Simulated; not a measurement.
All numbers below come from an electronic-structure code, DFT PBE, scalar-relativistic, plane waves, PAW. All cells share a 420 eV cutoff and Γ-centred k meshes spaced about 0.3 Å⁻¹ or finer (0.25 for metals, 2π included). No spin polarisation.

Temperature and zero-point effects are left out.

Two relaxed structures of YPO₄:

A.

```
CELL_PARAMETERS angstrom
-2.45778 2.45778 3.02138
2.45778 -2.45778 3.02138
2.45778 2.45778 -3.02138
ATOMIC_POSITIONS crystal
Y 0.50000 0.50000 0.00000
P 0.00000 0.00000 0.00000
O 0.02928 0.02928 0.36105
O 0.97072 0.33177 0.00000
O 0.66823 0.66823 0.63895
O 0.33177 0.97072 0.00000
```

B.

```
CELL_PARAMETERS angstrom
-2.69163 3.78856 3.62966
2.69163 -3.78856 3.62966
2.69163 3.78856 -3.62966
ATOMIC_POSITIONS crystal
Y 0.50000 0.50000 0.00000
Y 0.00000 0.50000 0.50000
P 0.16650 0.91650 0.25000
P 0.83350 0.08350 0.75000
O 0.71466 0.20855 0.99389
O 0.77586 0.19769 0.57816
O 0.88047 0.80231 0.07816
O 0.71466 0.72077 0.50611
O 0.28534 0.27923 0.49389
O 0.22414 0.80231 0.42184
O 0.11953 0.19769 0.92184
O 0.28534 0.79145 0.00611
```

Question: Which is lower in energy, and by how much?

Answer: A is lower, by 22 meV/atom. A has space group I-42m (No. 121), 12.2 Å³/atom and a gap of 4.85 eV on its mesh; B has space group Imma (No. 74), 12.3 Å³/atom and a gap of 4.80 eV. Counting O atoms around P and Y (those within 1.25 times the shortest such distance or 1.15 times the sum of covalent radii), A has Y 8, P 4 and B has Y 6, P 4. In A, around Y lie 8 O at 2.40–2.45 Å and 2 P at 3.02 Å; around P lie 4 O at 1.55 Å and 2 Y at 3.02 Å; O has 1 P at 1.55 Å and 2 Y at 2.40–2.45 Å. In B, around Y lie 6 O at 2.27–2.36 Å; P is surrounded by 4 O at 1.54–1.57 Å; O on its first site is surrounded by 1 P at 1.57 Å and 2 Y at 2.36 Å; 1 more site not described. Both come from trial cells of a structure search, whose lowest cell (zircon type, I4_1/amd, 12.3 Å³/atom) lies 80 meV/atom below the lower of the two. The part of the Crystallography Open Database at hand lists YPO4 in space group No. 141, which no cell shown has.

Kohn–Sham gaps at this level usually fall short of measured ones. With atoms moved at random, A came back. B had no clear such test and can be a saddle point. Some types were kept out of the candidates beforehand, so the set may lack a known form.

Timing: 3 of the runs behind this (PBE cell relaxation; inputs of 6 to 12 atoms) took 88 s to 3.9 min of wall time each, on one thread of Arm Neoverse N1. Launch command: `dft run input.yaml --threads 1 --pin off --max-ram 2560MiB --backend cpu --events-out ev --progress --plain --runs-dir out`. The hosts were shared, and the program was a development build.
